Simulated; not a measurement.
The calculation used DFT PBE, scalar-relativistic, plane waves, PAW. All cells share a 420 eV cutoff and Γ-centred k meshes spaced at most about 0.3 Å⁻¹ (about 0.25 or finer for metals, 2π included). No spin polarisation in the final relaxations.

Each of these unrelaxed guesses is relaxed in cell and atoms within its symmetry. A guess keeps its type if space group and coordination stay and the shape of the cell changes little (axis ratios within about 15 %, angles within 6°); the volume may change.

1. Si5C

```
Si C
1.0
     3.95155    0.00000    0.00000
     0.00000    3.79275    0.00000
    -1.32856    0.00000    6.52839
Si C
5 1
Direct
  0.03784 0.50000 0.32692
  0.60256 0.00000 0.32162
  0.96216 0.50000 0.67308
  0.39744 0.00000 0.67838
  0.50000 0.50000 0.00000
  0.00000 0.00000 0.00000
```

2. GaB2Sb3

```
Ga B Sb
1.0
     3.88379    0.00000    0.00000
    -1.94189    3.36346    0.00000
     0.00000    0.00000    9.51330
Ga B Sb
1 2 3
Direct
  0.33333 0.66667 0.66667
  0.00000 0.00000 0.00000
  0.66667 0.33333 0.33333
  0.00000 0.00000 0.75000
  0.33333 0.66667 0.41667
  0.66667 0.33333 0.08333
```

Question: Which keep their type?

Answer: Guess 2 keeps its type.

```tsv
guess	kept	start group	end group	V start (Å³/atom)	V end	b/a and c/a, end over start	nearest neighbours start	nearest neighbours end
1	no	P2/m	Pmmm	16.3	14.4	-	C 12, Si 4/9/12	C 2, Si 1/6
2	yes	P3m1	P3m1	20.7	21.8	1.00, 1.02	B 4, Ga 4, Sb 4	B 4, Ga 4, Sb 4
```

Neighbours count within 15 % of an atom's shortest distance; end groups are read at 0.02 Å (0.05 Å in metals).

Spin–orbit coupling, which can matter for Sb, is left out. Cells relaxed within their symmetry can be saddle points.

In counts of neighbours, a slash parts the counts of unlike sites.

Cost: of two of the runs behind this (PBE cell relaxation; inputs of 6 atoms), the shorter took 26 s of wall time and the longer 2.1 min, on one thread of AMD EPYC 9B45 (Zen 5) or Intel Xeon Platinum 8488C (Sapphire Rapids). Launch command: `dft run input.yaml --threads 1 --pin off --max-ram 2560MiB --backend cpu --events-out ev --progress --plain --runs-dir out`. The hosts were shared, and the program was a development build.
